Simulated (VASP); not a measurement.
## CdTe: what each functional gives, and what it costs

How does the gap of CdTe depend on the functional? The levels: LDA, PBE, r2SCAN, TB-mBJ, LAK, HSE06, HSEsol, HSE03, PBE-EpsX, r2SCANh, PBE + SOC, HSE06 + SOC and TB-mBJ + SOC. LASPH is on for some levels and off for others; the table marks which. The start is a cell from a database of measured crystal structures.

Main program and level: VASP 6.6.1; LDA; plane waves and PAW (Cd, Te), in the first sound run; inputs show where later runs differ.

## Step 1: The structure

The structure is cubic, space group F-43m (No. 216). The conventional cell has a = 6.480 Å, b = 6.480 Å, c = 6.480 Å, α = 90.00°, β = 90.00°, γ = 90.00°. Nearest to Cd lie 4 Te at 2.81 Å. Nearest to Te lie 4 Cd at 2.81 Å. Farther neighbours and most contacts between anions are not listed.

## Step 2: Bands with LDA, k 4×4×4

Levels along the symmetry lines show where the bands peak and cross; KPOINTS_OPT computes them in the converged potential. LDA, the lowest rung, knows the local density alone.

Contents of INCAR:

```
SYSTEM = CdTe
PREC = Accurate
ENCUT = 400
EDIFF = 1E-06
NELM = 100
ISMEAR = 0
SIGMA = 0.02
LREAL = .FALSE.
ALGO = Normal
GGA = CA
NBANDS = 21
LORBIT = 11
LWAVE = .FALSE.
LCHARG = .FALSE.
KPAR = 4
```

Contents of POSCAR:

```
CdTe
1.0
    0.0000000000      3.2400000000      3.2400000000
    3.2400000000      0.0000000000      3.2400000000
    3.2400000000      3.2400000000      0.0000000000
Cd Te
1 1
Direct
    0.0000000000      0.0000000000      0.0000000000
    0.2500000000      0.2500000000      0.2500000000
```

Contents of KPOINTS:

```
Automatic mesh
0
Gamma
4 4 4
0 0 0
```

Contents of KPOINTS_OPT:

```
Line mode
16
Line-mode
Reciprocal
  0.00000000   0.00000000   0.00000000 GAMMA
  0.50000000   0.00000000   0.50000000 X

  0.50000000   0.00000000   0.50000000 X
  0.50000000   0.25000000   0.75000000 W

  0.50000000   0.25000000   0.75000000 W
  0.37500000   0.37500000   0.75000000 K

  0.37500000   0.37500000   0.75000000 K
  0.00000000   0.00000000   0.00000000 GAMMA

  0.00000000   0.00000000   0.00000000 GAMMA
  0.50000000   0.50000000   0.50000000 L

  0.50000000   0.50000000   0.50000000 L
  0.62500000   0.25000000   0.62500000 U

  0.62500000   0.25000000   0.62500000 U
  0.50000000   0.25000000   0.75000000 W

  0.50000000   0.25000000   0.75000000 W
  0.50000000   0.50000000   0.50000000 L

  0.50000000   0.50000000   0.50000000 L
  0.37500000   0.37500000   0.75000000 K

  0.62500000   0.25000000   0.62500000 U
  0.50000000   0.00000000   0.50000000 X
```

Potentials, in the order of the species: Cd and Te (PBE family, release 64).

Run with:

```sh
$ mpirun -np 4 vasp_std
```

Numbers of over 12 decimals in the logs are rounded to 6 here.

Output:

```text
[banner, memory and clock lines left out]
running    4 mpi-ranks, on    1 nodes
 distrk:  each k-point on    1 cores,    4 groups
 distr:  one band on    1 cores,    1 groups

 POSCAR found type information on POSCAR CdTe
 POSCAR found :  2 types and       2 ions
|                                                                             |
|               ----> ADVICE to this user running VASP <----                  |
|                                                                             |
|     You enforced a specific xc type in the INCAR file but a different       |
|     [... a line on the potential file left out ...]
|     I HOPE YOU KNOW WHAT YOU ARE DOING!                                     |
|                                                                             |

 LDA part: xc-table for (Slater(with rela. corr.)+CA(PZ))
 , standard interpolation
 POSCAR, INCAR and KPOINTS ok, starting setup
 FFT: planning ... GRIDC
 FFT: planning ... GRID_SOFT
 FFT: planning ... GRID
 WAVECAR not read
 entering main loop
       N       E                     dE             d eps       ncg     rms          rms(c)
DAV:   1     0.898099086426E+02    0.89810E+02   -0.69718E+03   336   0.602E+02
DAV:   2    -0.282243932091E+01   -0.92632E+02   -0.87115E+02   371   0.177E+02
DAV:   3    -0.629854917783E+01   -0.34761E+01   -0.34616E+01   401   0.354E+01
DAV:   4    -0.633022689119E+01   -0.31678E-01   -0.31673E-01   444   0.299E+00
DAV:   5    -0.633046987506E+01   -0.24298E-03   -0.24298E-03   411   0.206E-01    0.513E+00
DAV:   6    -0.603417141063E+01    0.29630E+00   -0.42643E-01   392   0.747E+00    0.430E+00
DAV:   7    -0.601268679155E+01    0.21485E-01   -0.90839E-02   386   0.165E+00    0.189E+00
DAV:   8    -0.600993815029E+01    0.27486E-02   -0.98845E-03   376   0.859E-01    0.411E-01
DAV:   9    -0.600963658469E+01    0.30157E-03   -0.62580E-04   404   0.234E-01    0.100E-01
DAV:  10    -0.600963095220E+01    0.56325E-05   -0.88192E-05   376   0.682E-02    0.566E-02
DAV:  11    -0.600963711666E+01   -0.61645E-05   -0.19724E-05   381   0.198E-02    0.222E-02
DAV:  12    -0.600963577877E+01    0.13379E-05   -0.24067E-06   381   0.875E-03    0.147E-02
DAV:  13    -0.600963573778E+01    0.40990E-07   -0.27773E-07   233   0.204E-03
   1 F= -.60096357E+01 E0= -.60096357E+01  d E =-.310705E-39
 Start KPOINTS_OPT (optional k-point list driver)
k-point batch [1-8\160]
       N       E                     dE             ncg
DAV:   1     0.211740304466E+03   -0.53225E+03      344
DAV:   2    -0.534890742935E+03   -0.74663E+03      381
DAV:   3    -0.564535646313E+03   -0.29645E+02      381
DAV:   4    -0.564753688659E+03   -0.21804E+00      420
DAV:   5    -0.564756387454E+03   -0.26988E-02      411
DAV:   6    -0.564756459198E+03   -0.71743E-04      396
DAV:   7    -0.564756461516E+03   -0.23184E-05      387
DAV:   8    -0.564756461581E+03   -0.64374E-07      273
[...]
k-point batch [153-160\160]
       N       E                     dE             ncg
DAV:   1     0.743471485059E+02   -0.40155E+04      360
DAV:   2    -0.618145608285E+03   -0.69249E+03      389
DAV:   3    -0.642473194133E+03   -0.24328E+02      404
DAV:   4    -0.642704072918E+03   -0.23088E+00      462
DAV:   5    -0.642705069911E+03   -0.99699E-03      412
DAV:   6    -0.642705091523E+03   -0.21612E-04      454
DAV:   7    -0.642705092097E+03   -0.57398E-06      345
```

It took 13 s on 4 MPI ranks of Intel Xeon Platinum 8559C (Emerald Rapids), shared host; peak memory 0.63 GiB.

The logs omit lines about the potential files and the build; timing stands in the text.

From OUTCAR (step 2):

```text
ion  position               nearest neighbor table
   1  0.000  0.000  0.000-   2 2.81   2 2.81   2 2.81   2 2.81
   2  0.250  0.250  0.250-   1 2.81   1 2.81   1 2.81   1 2.81

  LATTYP: Found a face centered cubic cell.
 ALAT       =     6.4800000000

 Subroutine GETGRP returns: Found 24 space group operations
 (whereof 24 operations were pure point group operations)

The static configuration has the point symmetry T_d .

 Found      8 irreducible k-points:

   k-points           NKPTS =      8   k-points in BZ     NKDIM =      8   number of bands    NBANDS=     21

   dimension x,y,z NGX =    30 NGY =   30 NGZ =   30
   dimension x,y,z NGXF=    60 NGYF=   60 NGZF=   60

   ENCUT  =  400.0 eV  29.40 Ry    5.42 a.u.   7.47  7.47  7.47*2*pi/ulx,y,z

   NELECT =      18.0000    total number of electrons

 k-points in reciprocal lattice and weights: Automatic mesh
   0.00000000  0.00000000  0.00000000       0.016
   0.25000000  0.00000000  0.00000000       0.125
   0.50000000  0.00000000  0.00000000       0.062
   0.25000000  0.25000000  0.00000000       0.094
   0.50000000  0.25000000  0.00000000       0.375
  -0.25000000  0.25000000  0.00000000       0.188
   0.50000000  0.50000000  0.00000000       0.047
  -0.25000000  0.50000000  0.25000000       0.094

 average (electrostatic) potential at core
       1 -39.0347       2 -91.2018

 E-fermi :   2.2762

 k-point     1 :       0.0000    0.0000    0.0000
  band No.  band energies     occupation
    ...
      5      -5.9528      2.00000
      6      -5.9528      2.00000
      7       2.0935      2.00000
      8       2.0935      2.00000
      9       2.0935      2.00000
     10       2.6255      0.00000
     11       6.5679      0.00000
     12       6.5679      0.00000
     13       6.5679      0.00000
     14       9.2777      0.00000
    ...

 k-point     2 :       0.2500    0.0000    0.0000
  band No.  band energies     occupation
    ...
      5      -5.9532      2.00000
      6      -5.9532      2.00000
      7      -0.7226      2.00000
      8       1.6526      2.00000
      9       1.6526      2.00000
     10       3.9008      0.00000
     11       7.1249      0.00000
     12       7.1249      0.00000
     13       7.2935      0.00000
     14      10.1442      0.00000
    ...

 k-point     3 :       0.5000    0.0000    0.0000
  band No.  band energies     occupation
    ...
      5      -5.9433      2.00000
      6      -5.6020      2.00000
      7      -2.4385      2.00000
      8       1.2992      2.00000
      9       1.2992      2.00000
     10       3.7237      0.00000
     11       7.1656      0.00000
     12       7.1656      0.00000
     13       8.9296      0.00000
     14      10.5253      0.00000
    ...

  Total       -0.4701562     -0.4701562     -0.4701562      0.0000000      0.0000000      0.0000000
  in kB      -11.0735714    -11.0735714    -11.0735714      0.0000000      0.0000000      0.0000000
  external PRESSURE =     -11.0735714 kB  Pullay stress =       0.0000000 kB

  energy-cutoff  :      400.00
  volume of cell :       68.02
      direct lattice vectors                 reciprocal lattice vectors
     0.000000000  3.240000000  3.240000000    -0.154320988  0.154320988  0.154320988
     3.240000000  0.000000000  3.240000000     0.154320988 -0.154320988  0.154320988
     3.240000000  3.240000000  0.000000000     0.154320988  0.154320988 -0.154320988

 POSITION                                       TOTAL-FORCE (eV/Angst)
 -----------------------------------------------------------------------------------
      0.00000      0.00000      0.00000         0.000000      0.000000     -0.000000
      1.62000      1.62000      1.62000        -0.000000     -0.000000      0.000000
 -----------------------------------------------------------------------------------
    total drift:                                0.000000      0.000000      0.000000

  FREE ENERGIE OF THE ION-ELECTRON SYSTEM (eV)
  ---------------------------------------------------
  free  energy   TOTEN  =        -6.0096357378 eV

  energy  without entropy=       -6.0096357378  energy(sigma->0) =       -6.00963574

 total charge
# of ion       s       p       d       tot
------------------------------------------
    1        0.474   0.326   9.527  10.327
    2        1.354   2.054   0.021   3.428
--------------------------------------------------
tot          1.828   2.379   9.548  13.755

[... 3 further parts left out ...]
```

Spin-orbit coupling is off here; with elements this heavy it splits and shifts levels by tenths of an eV or more. The PAW data sets were made with PBE, though LDA sets exist; this is a small mismatch.

Numbers from this step:

| Item | Value |
| --- | --- |
| SCF cycles | 13 |
| electrons | 18 |
| bands | 21 |
| irreducible k-points | 8 |
| symmetry operations | 24 |
| free energy (TOTEN) | -6.010 eV |
| Fermi energy | 2.276 eV |
| pressure | -1.107 GPa |
| metallic | no |
| least gap on mesh and path | 0.5319 eV |
| least direct gap on mesh and path | 0.5319 eV |
| valence top at k | 0, 0, 0 |
| conduction bottom at k | 0, 0, 0 |
| least direct gap at k | 0, 0, 0 |

The electronic bands at the labelled points (eV, zero at the valence-band top; v1 is the highest filled band, c1 the lowest empty one):

| point | v4 | v3 | v2 | v1 | c1 | c2 | c3 | c4 |
| --- | --- | --- | --- | --- | --- | --- | --- | --- |
| Γ | -8.05 | 0.00 | 0.00 | 0.00 | 0.53 | 4.47 | 4.47 | 4.47 |
| 0.47 of the way | -8.03 | -2.58 | -1.02 | -1.02 | 2.80 | 3.18 | 6.16 | 6.16 |
| X | -7.56 | -4.41 | -1.91 | -1.91 | 2.41 | 2.52 | 8.64 | 8.98 |
| 0.53 of the way | -7.51 | -4.35 | -2.18 | -2.11 | 3.22 | 3.26 | 7.15 | 7.28 |
| W | -7.47 | -4.29 | -2.38 | -2.26 | 4.15 | 4.53 | 5.39 | 6.13 |
| 0.47 of the way | -7.49 | -4.30 | -2.54 | -1.92 | 3.41 | 4.41 | 6.12 | 6.62 |
| K | -7.51 | -4.31 | -2.62 | -1.58 | 2.73 | 4.39 | 7.17 | 7.35 |
| 0.47 of the way | -7.95 | -3.27 | -1.69 | -0.53 | 2.76 | 4.84 | 5.24 | 5.29 |
| Γ | -8.05 | 0.00 | 0.00 | 0.00 | 0.53 | 4.47 | 4.47 | 4.47 |
| 0.53 of the way | -8.05 | -3.00 | -0.48 | -0.48 | 1.80 | 5.06 | 5.06 | 5.37 |
| L | -7.70 | -4.53 | -0.79 | -0.79 | 1.63 | 5.07 | 5.07 | 6.84 |
| 0.47 of the way | -7.63 | -4.39 | -1.87 | -1.08 | 2.67 | 4.62 | 5.78 | 6.79 |
| U | -7.51 | -4.31 | -2.62 | -1.58 | 2.73 | 4.39 | 7.17 | 7.35 |
| 0.47 of the way | -7.50 | -4.30 | -2.56 | -1.85 | 3.27 | 4.41 | 6.28 | 6.72 |
| W | -7.47 | -4.29 | -2.38 | -2.26 | 4.15 | 4.53 | 5.39 | 6.13 |
| 0.47 of the way | -7.59 | -4.33 | -2.21 | -1.37 | 3.20 | 4.43 | 5.84 | 7.14 |
| L | -7.70 | -4.53 | -0.79 | -0.79 | 1.63 | 5.07 | 5.07 | 6.84 |
| 0.47 of the way | -7.63 | -4.39 | -1.87 | -1.08 | 2.67 | 4.62 | 5.78 | 6.79 |
| K | -7.51 | -4.31 | -2.62 | -1.58 | 2.73 | 4.39 | 7.17 | 7.35 |
| jump to U | -7.51 | -4.31 | -2.62 | -1.58 | 2.73 | 4.39 | 7.17 | 7.35 |
| 0.53 of the way | -7.54 | -4.39 | -2.18 | -1.83 | 2.52 | 3.02 | 7.98 | 8.42 |
| X | -7.56 | -4.41 | -1.91 | -1.91 | 2.41 | 2.52 | 8.64 | 8.98 |

Of the projections kept (Cd, Te), the largest for each band there; the rest of the weight can lie on other orbitals:

| point | v4 | v3 | v2 | v1 | c1 | c2 | c3 | c4 |
| --- | --- | --- | --- | --- | --- | --- | --- | --- |
| Γ | Cd 1.00 | Te 0.82 | Te 0.82 | Te 0.82 | Cd 0.56 | Cd 0.72 | Cd 0.72 | Cd 0.72 |
| X | Cd 0.88 | Cd 0.57 | Te 0.79 | Te 0.79 | Cd 0.61 | Cd 0.61 | Te 0.82 | Te 0.53 |
| W | Cd 0.88 | Cd 0.56 | Te 0.75 | Te 0.78 | Te 0.56 | Te 0.73 | Cd 0.64 | Cd 0.53 |
| K | Cd 0.88 | Cd 0.55 | Te 0.76 | Te 0.79 | Cd 0.60 | Te 0.61 | Te 0.57 | Te 0.56 |
| Γ | Cd 1.00 | Te 0.82 | Te 0.82 | Te 0.82 | Cd 0.56 | Cd 0.72 | Cd 0.72 | Cd 0.72 |
| L | Cd 0.92 | Te 0.54 | Te 0.80 | Te 0.80 | Cd 0.63 | Cd 0.60 | Cd 0.60 | Te 0.73 |

The electronic bands as a text plot (rows in eV, shown from -8.0 to 6.5 only):

```
    6.2 |            +++   +           +     +  +++        ++
    5.6 |   +        ++    ++ +       +     +    ++++++   +
    5.0 | ++             ++++++++    +++++++ +         +++  +
    4.4 |+           ++++     +++++++       + +++++++++   ++ +
    3.8 | ++        +++                          + ++         +
    3.2 |   +++    +   +  +++                   +    +         +
    2.6 |   ++++++++    ++   ++             ++++      +   +++++++
    2.0 |  +                   +     +++   +           + +
    1.4 | +                     +   +   +++             +
    0.8 |+                       +++
    0.2 |*                      ****
   -0.4 |***                 ***** ******
   -1.0 | * **            *** ***        *****       *******
   -1.6 |  *  ****     ***   *      *       * ***  ** *   * *****
   -2.2 |   *     ******   ** **     *       *   *****     ** **
   -2.9 |    *          ***           *       ***            *
   -3.5 |     *              *         *
   -4.1 |      **   *********           *    *********     ****
   -4.7 |        ***                     ****         *****    **
   -5.3 |
   -5.9 |
   -6.5 |
   -7.1 |
   -7.7 |    *****************         **************************
         Γ       X    W  K        Γ      L     U  W     L   K|U X
```

The gap is 0.53 eV, direct at Γ.

(Continued in part 2 of 9.)

[Lines on the potential files, build, host, timing and source positions are cut from VASP's logs without a mark.]

[Logs are printed without paths, hosts, clocks, repeated set-up lines and the standing remarks that a program may print on its own settings, such as how far it seeks lower states.]

[Hosts, paths, dates, database ids (printed as entryN), source tags and the programs' standing remarks are cut or masked in the printed files.]

[A measured line is paired with the nearest computed mode of its activity, which favours agreement.]

[In band tables of VASP the shares of atoms and orbitals are scaled to a sum of 1 inside the atoms' spheres.]
